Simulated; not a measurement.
LaPb₃: energy above zero pressure cell and pressure against volume per atom

All results are calculated. Plane-wave density functional theory, PAW datasets, Gaussian smearing 0.05 eV: one cell with all forces under 0.002 eV/angstrom; stress (xx yy zz yz xz xy) and pressure positive in compression; spin moments; energy counted from the lowest of this functional's runs near zero pressure.

Cell of the first row (space group Pm-3m, No. 221):
```
LaPb3
1.0
      4.7655     0.0000     0.0000
      0.0000     4.7655     0.0000
      0.0000     0.0000     4.7655
La Pb
1 3
Direct
  0.00000 0.00000 0.00000
  0.00000 0.50000 0.50000
  0.50000 0.50000 0.00000
  0.50000 0.00000 0.50000
```

Settings of every row: functional LDA; exact exchange fraction 0; fraction rule fixed; exchange screening 0 Å⁻¹; dispersion none; spin treatment none; moment partition spheres; spin axis none; wave cutoff 420 eV; k mesh 6x6x6; SCF start atoms; lower state search light; symmetry use detected.

Atom first moment, atom hubbard u: 0 on all atoms.

Limits: no spin-orbit coupling, which matters for these elements.

```
row  volume per atom (Å³)  energy above zero pressure cell (meV per atom)  pressure (GPa)
  1                27.056                                            9.39            2.77
  2                 27.62                                            2.28            1.31
  3                28.184                                               0            0.01
  4                28.747                                               ?               ?
  5                29.021                                            4.46           -1.66
  6                29.311                                            7.94           -2.18
  7                 29.52                                           11.03           -2.54
```

Question: what energy above zero pressure cell and pressure should row 4 give?

Worked fit of energy above zero pressure cell. Take u = (V_r/V)^(2/3) − 1 with V_r = 28.602 Å³ an atom, which is twice the finite (Eulerian) strain; such expansions in the strain, on which the Birch-Murnaghan equation of state is built, carry the rest volume and the bulk modulus. The shown rows have u = 0.03774, 0.02356, 0.00986, -0.00965, -0.01619, -0.02084. Least squares give energy above zero pressure cell = 1.132 − 230.98 × u + 11779.9 × u² + 3667 × u³ meV per atom; a parabola predicts inner rows, each left out in turn, worse (root mean square 0.028 against 0.0095 meV per atom). The rows lie off it by 0.00, 0.00, 0.00, 0.01, 0.00, 0.00. Its lowest point lies at u = 0.0098, or V = 28.19 Å³ an atom, and the curvature there gives the bulk modulus at fixed shape and fractions, B = (4/9)(1 + u)² E″(u)/V = 61.2 GPa. The withheld row has u = -0.00337, so the fit gives 1.132 − 230.98 × (-0.00337) + 11779.9 × (-0.00337)² + 3667 × (-0.00337)³ = 2.04 meV per atom.

The calculation gave 2.05 meV per atom. The fit lies 0.01 meV per atom (0.091 % of the column's range) below it, one unit of the last digit.

Worked fit of pressure. Take u = (V_r/V)^(2/3) − 1 with V_r = 28.602 Å³ an atom, which is twice the finite (Eulerian) strain; such expansions in the strain, on which the Birch-Murnaghan equation of state is built, carry the rest volume and the bulk modulus. The shown rows have u = 0.03774, 0.02356, 0.00986, -0.00965, -0.01619, -0.02084. Least squares give pressure = −0.857 + 85.61 × u + 250.9 × u² + 735 × u³ GPa; a parabola predicts inner rows, each left out in turn, worse (root mean square 0.0056 against 0.0034 GPa). All shown rows lie on it to the printed digit. The pressure vanishes at u = 0.0097, or V = 28.19 Å³ an atom, and there the bulk modulus at fixed shape and fractions is B = −V dP/dV = (2/3)(1 + u) dP/du = 61.1 GPa. The withheld row has u = -0.00337, so the fit gives −0.857 + 85.61 × (-0.00337) + 250.9 × (-0.00337)² + 735 × (-0.00337)³ = -1.14 GPa.

The calculation gave -1.15 GPa. The fit lies 0.01 GPa (0.19 % of the column's range) above it, one unit of the last digit.

Cost: 7 timed runs behind this (LDA single point; inputs of 4 atoms) needed 1.3 to 1.5 s of wall time each (median 1.4 s), on 4 threads of Arm Neoverse V1. Launch command: `dft run input.yaml --threads 4 --pin off --max-ram 6144MiB --backend cpu --events-out ev --progress --plain --runs-dir out`. The hosts were shared, and the program was a development build.
